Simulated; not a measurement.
A crystal relaxed with r2SCAN has space group Pm-3m (No. 221) and a = 3.396 Å.

| atom | site | x | y | z |
| --- | --- | --- | --- | --- |
| Xx | 1a | 0.0000 | 0.0000 | 0.0000 |
| Cl | 1b | 0.5000 | 0.5000 | 0.5000 |

The r2SCAN gap is indirect, 1.23 eV (X to Γ), below the direct gap of 2.88 eV at Γ. The HSE06 gap is indirect, 2.01 eV (X to Γ), below the direct gap of 3.58 eV at Γ. Meshes: r2SCAN 8×8×8, HSE06 6×6×6. r2SCAN's ε∞ is 5.1 in all directions.

Q: Which element is Xx?
A. Au
B. Cu
C. Ag
D. Li

A: C. Xx is Ag: AgCl built on the CsCl prototype. Ag is surrounded by 8 Cl at 2.94 Å; Cl is surrounded by 8 Ag at 2.94 Å.

The cell comes from a prototype generator: it can be a known phase or a hypothetical one. Spin polarisation is off.

Spin-orbit coupling is left out.

The meshes of the hybrids are coarse, so their gaps aren't converged to the digits shown.

Run times: 8 timed runs behind this (inputs of 2 atoms) took 5.2 s to 4.2 min of wall time each (median 23 s), on 2 threads (processor not recorded). Among them: r2SCAN single point, 11 s; HSE06 single point, 4.2 min. Each time covers all that its run computed. The program was a development build.
